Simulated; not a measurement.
Theory: DFT PBE, scalar-relativistic, plane waves, PAW. Cutoff 420 eV, Γ-centred meshes of about 0.25 Å⁻¹ or finer for metals and 0.3 Å⁻¹ for insulators (2π included), Gaussian smearing. Collinear spin where magnetic atoms keep a moment.

These are static total energies at zero pressure.

Two relaxed structures of MoCl:

A. (no moments) Space group P4/nmm (No. 129), tetragonal, a = 2.953 Å, c = 9.129 Å. Around Mo lie 4 Cl at 2.62 Å and 8 Mo at 2.81–2.95 Å; Cl is surrounded by 4 Mo at 2.62 Å and 4 Cl at 2.95 Å.

B. (no moments) Space group R-3m (No. 166), trigonal, a = 2.998 Å, c = 30.394 Å. Mo has 3 Cl at 2.46 Å and 9 Mo at 2.96–3.00 Å; Cl is surrounded by 3 Mo at 2.46 Å and 6 Cl at 3.00 Å.

**Question.** Which is lower in energy, and by how much?

**Answer.** B is lower, by 48 meV/atom. A has space group P4/nmm (No. 129), 19.9 Å³/atom and no gap on its mesh; B has space group R-3m (No. 166), 19.7 Å³/atom and no gap. Counting Cl atoms around Mo (those within 1.25 times the shortest such distance or 1.15 times the sum of covalent radii), A has Mo 4 and B has Mo 3. Both come from trial cells of a structure search, whose lowest cell (C2/m, 20.8 Å³/atom) lies 246 meV/atom below the lower of the two.

No dispersion correction is applied, so the spacing and binding between layers, chains or molecules are poorly described (P4/nmm, R-3m), and this can change margins and order among such cells. Trial moments fell under 0.15 μB along the way in P4/nmm and R-3m; another start might hold them. Cells relaxed within their symmetry can be saddle points. Some structure types and database cells were kept out of the candidates from the start, so a known form may be missing.

The trigonal cell is favoured over the tetragonal one by 48 meV/atom, but neither is a credible ground state, since a C2/m cell lies 246 meV/atom lower still. Formally monovalent Mo keeps five 4d electrons, too many for the few chlorides to tie up, so both structures rely on extended Mo–Mo bonding, in line with the missing gap. The trigonal form has the longer Mo–Mo contacts but shorter Mo–Cl bonds, 2.46 against 2.62 Å. Stronger Mo–Cl bonding is thus one possible reason for its advantage, alongside the treatment of interlayer attraction.

Both forms probably share a weakness: the tight metal net holds chlorides only 2.95 to 3.00 Å apart, well inside their usual van der Waals contact. The larger volume of the C2/m cell would fit relief of this crowding, perhaps with more localised Mo–Mo bonds of the kind known from molybdenum cluster halides, though its bonding isn't given. Nothing here tests whether MoCl would survive disproportionation into Mo metal and a higher chloride.

Timing: 5 of the runs behind this (PBE cell relaxation; inputs of 4 atoms) needed 49 s to 10 min of wall time each (median 70 s), on 1 to 4 threads of Arm Neoverse V2. Launch command of the longest: `dft run input.yaml --threads 1 --pin off --max-ram 2560MiB --backend cpu --events-out ev --progress --plain --runs-dir out`. The hosts were shared with other jobs. The program was a development build.
